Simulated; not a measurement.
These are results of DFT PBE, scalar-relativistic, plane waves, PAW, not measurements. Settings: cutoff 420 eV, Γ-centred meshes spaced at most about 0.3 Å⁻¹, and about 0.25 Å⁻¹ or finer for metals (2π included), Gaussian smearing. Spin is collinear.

Each guess is relaxed in cell and atoms at zero pressure, on a coarse mesh first where it starts far from rest and then on a converged one. The steps can't lower the symmetry of the start, but it can rise. Energies are static (0 K, no zero-point motion).

Two unrelaxed guesses for Ni3Pt2:

A. (collinear spin from parallel moments)

```xyz
5
Lattice="1.3014 0.7514 10.6262 -1.3014 0.7514 10.6262 0.0000 -1.5028 10.6262" Properties=species:S:1:pos:R:3 pbc="T T T"
Ni    0.0000    0.0000    9.5635
Ni    0.0000    0.0000   15.9392
Ni    0.0000    0.0000   22.3149
Pt    0.0000    0.0000   28.6906
Pt    0.0000    0.0000    3.1878
```

B. (collinear spin from parallel moments)

```xyz
10
Lattice="2.6094 0.0000 0.0000 -1.3047 2.2598 0.0000 0.0000 0.0000 21.1464" Properties=species:S:1:pos:R:3 pbc="T T T"
Ni    0.0000    1.5065   20.0891
Ni    0.0000    1.5065    7.4012
Ni    0.0000    1.5065   11.6305
Ni    1.3047    0.7533    1.0573
Ni    1.3047    0.7533    9.5159
Ni    1.3047    0.7533   13.7451
Pt    0.0000    1.5065    3.1720
Pt    0.0000    1.5065   15.8598
Pt    1.3047    0.7533    5.2866
Pt    1.3047    0.7533   17.9744
```

Question: Which guess leads to the lower structure, and by how much?

Answer: A ends lower, by 80 meV/atom. A: R-3m at 12.5 Å³/atom → R-3m at 13.1 Å³/atom; B: P-3m1 at 12.5 Å³/atom → P-3m1 at 13.2 Å³/atom. Counting all near atoms (those within 1.25 times the shortest distance at each site; a plus sign parts nearer from farther groups), the end of A has Ni 12, Pt 12 and the end of B has Ni 12, Pt 9+3. End of A. Conventional cell: a = 2.687 Å, c = 31.527 Å. Ni on a site of symmetry 3m is surrounded by 3 Ni at 2.46 Å, 3 Pt at 2.66 Å and 6 Ni at 2.69 Å; around Ni on a site of symmetry -3m lie 6 Pt at 2.65 Å and 6 Ni at 2.69 Å; Pt has 6 Ni at 2.65–2.66 Å and 6 Pt at 2.69 Å. End of B. Conventional cell: a = 2.677 Å, c = 21.304 Å. Ni on its first site has 3 Ni at 2.45 Å, 3 Pt at 2.66 Å and 6 Ni at 2.68 Å; Ni on its second site is surrounded by 3 Ni at 2.46 Å, 3 Pt at 2.65 Å and 6 Ni at 2.68 Å; Pt on its first site has 3 Ni at 2.66 Å, 6 Pt at 2.68 Å and 3 Pt at 2.95 Å; 2 more sites not described.

Ends held by symmetry can be saddle points. These runs have no spin–orbit coupling, which can matter for Pt. The magnetic state reached may not be the lowest. Some candidate types were left out of the draw beforehand, so a known form may be missing.
